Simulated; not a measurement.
**RbLuS2 (NaFeO2 type): exact exchange against the cheap answer**

One table from this session's results is given with a row withheld; the runs are named, their logs left out.

Program: an electronic-structure code. Level of theory: DFT at several levels, plane waves, PAW. These are calculated values, not measurements.

1 further run of the same task is left out (set aside as unsound or not needed).

## The starting structure

The structure is trigonal, space group R-3m (No. 166). The conventional cell has a = 3.987 Å, b = 3.987 Å, c = 22.886 Å, α = 90.00°, β = 90.00°, γ = 120.00°. Rb (site symmetry -3m) has 6 S at 3.30 Å as nearest neighbours. Around Lu (site symmetry -3m) lie 6 S at 2.72 Å. Around S (site symmetry 3m) lie 3 Lu at 2.72 Å and 3 Rb at 3.30 Å.

Coordinates:

```xyz
4
Lattice="1.9934 1.1509 7.6287 -1.9934 1.1509 7.6287 0.0000 -2.3018 7.6287" Properties=species:S:1:pos:R:3 pbc="T T T"
Rb    0.0000    0.0000   11.4431
Lu    0.0000    0.0000    0.0000
S     0.0000    0.0000    6.1808
S     0.0000    0.0000   16.7053
```

An earlier run on this cell at PBE gave 0.55 GPa at 26.252 Å³/atom (8×8×8 mesh), gap on the mesh 2.30 eV.

All runs below keep this geometry.

Levels to run, all on a 4×4×4 mesh: PBE; PBE0 form (fraction 1/ε∞); HSE06; r²SCANh; PBE0. Hardware: 4 threads of Arm Neoverse V2, shared host.

The first run:

input.yaml reads:

```yaml
crystal:
  lattice:
    - [1.9933989765, 1.1508894357, 7.628718217]
    - [-1.9933989765, 1.1508894357, 7.628718217]
    - [0.0, -2.3017788713, 7.628718217]
  atoms:
    - { symbol: Rb, position: [0.5, 0.5, 0.5] }
    - { symbol: Lu, position: [0.0, 0.0, 0.0] }
    - { symbol: S, position: [0.2700688825, 0.2700688825, 0.2700688825] }
    - { symbol: S, position: [0.7299311175, 0.7299311175, 0.7299311175] }
basis:
  ecutwfc: 420
  ecutrho_ratio: 4
kpoints:
  mp_grid: { grid: [4, 4, 4] }
hamiltonian:
  xc: pbe
scf:
  occupations: { method: gaussian, width: 0.05 }
output:
  forces: true
  stress: true
  eigenvalues: true
  populations: true
  hubbard: { sites: [{ species: Lu, l: f }] }
  write_density: true
  write_potential: true
  elf: true
  volumetric_format: npy
```

The run is started by

```console
$ dft run input.yaml --threads 4 --pin off --max-ram 6144MiB --backend cpu --events-out ev --progress --plain --runs-dir out
```

Among the steps run: PBE; PBE0 form (fraction 1/ε∞); HSE06; r²SCANh; PBE0.

One table of the session follows, with a row left open; its other results are not shown here.

| level | gap on the mesh (eV) |
| --- | --- |
| PBE | 2.29 |
| PBE0 form (fraction 1/ε∞) | ? |
| HSE06 | 3.29 |
| r²SCANh | 3.30 |
| PBE0 | 4.00 |

Q: Estimate the row for PBE0 form (fraction 1/ε∞) from the others.

The run gave: gap on the mesh (eV): 3.68. In the column «gap on the mesh (eV)» it lies between r²SCANh (3.30) and PBE0 (4.00).

Against 2.29 eV at PBE, the runs with exact exchange give 3.29 (HSE06) to 4.00 eV (PBE0). The cutoffs differ: 500 eV for r²SCANh, 420 eV otherwise. Gaps are over this coarse mesh alone, and total energies of different levels can't be compared. The program warned that the SCF threshold is loose for the stress of this hybrid run.

Limits of these values: Warnings in the runs' records: stress scf threshold loose, stress exchange threshold loose.

Timing: 6 timed runs behind this (inputs of 4 atoms) took 1.6 to 58 s of wall time each (median 23 s), on 4 threads of Arm Neoverse V2. Of these: PBE single point, 1.6 s; PBE fixed-volume relaxation, 15 s; PBE0 single point, 22 s; HSE06 single point, 23 s; r2SCANh single point, 32 s. The times give a sense of scale, and aren't a controlled comparison. The machines were shared with other jobs. The program was a development build.
